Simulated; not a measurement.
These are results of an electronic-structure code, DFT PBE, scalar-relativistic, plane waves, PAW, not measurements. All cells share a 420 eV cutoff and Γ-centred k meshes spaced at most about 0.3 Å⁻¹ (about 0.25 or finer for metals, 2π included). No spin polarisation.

Temperature and zero-point effects are left out.

Two relaxed structures of MgCd3Se4:

A.

```
CELL_PARAMETERS angstrom
4.02347 -5.68518 0.00000
4.02347 5.68518 0.00000
0.00000 0.00000 4.02250
ATOMIC_POSITIONS crystal
Mg 0.00000 0.00000 0.50000
Cd 0.00000 0.50000 0.00000
Cd 0.50000 0.00000 0.00000
Cd 0.50000 0.50000 0.50000
Se 0.75725 0.75725 0.00000
Se 0.24275 0.24275 0.00000
Se 0.75284 0.24716 0.50000
Se 0.24716 0.75284 0.50000
```

B.

```
CELL_PARAMETERS angstrom
4.35398 0.00000 0.00000
0.00000 4.35398 0.00000
0.00000 0.00000 12.23775
ATOMIC_POSITIONS crystal
Mg 0.50000 0.50000 0.50000
Cd 0.00000 0.00000 0.74486
Cd 0.50000 0.50000 0.00000
Cd 0.00000 0.00000 0.25514
Se 0.50000 0.00000 0.12753
Se 0.00000 0.50000 0.38319
Se 0.50000 0.00000 0.61681
Se 0.00000 0.50000 0.87247
```

Task: Which is lower in energy, and by how much?

Result: B is lower, by 125 meV/atom. A has Mg and Cd ordered on rock salt sites, space group Cmmm (No. 65), 23.0 Å³/atom and no gap on its mesh; B has Mg and Cd ordered on zinc blende sites, space group P-4m2 (No. 115), 29.0 Å³/atom and a gap of 0.92 eV. Counting Se atoms around Cd and Mg (those within 1.25 times the shortest such distance or 1.15 times the sum of covalent radii, 1.27 where that leaves under three), A has Mg 6, Cd 6 and B has Mg 4, Cd 4. The lower one is the more open, so pressure narrows the difference. In A, Mg has 6 Se at 2.80–2.81 Å; Cd on a site of symmetry 2/m is surrounded by 6 Se at 2.84 Å; Se on a site of symmetry 2mm is surrounded by 2 Mg at 2.80 Å and 4 Cd at 2.84–2.89 Å; 2 more sites not described. In B, Mg has 4 Se at 2.60 Å; Cd on a site of symmetry 2mm has 4 Se at 2.68 Å; Se on its first site has 4 Cd at 2.68 Å; 2 more sites not described. Both come from invented guesses.

Kohn–Sham gaps at this level usually fall short of measured ones. The zero gap of Cmmm may come from the functional, which often closes small gaps. Cells relaxed within their symmetry can be saddle points.
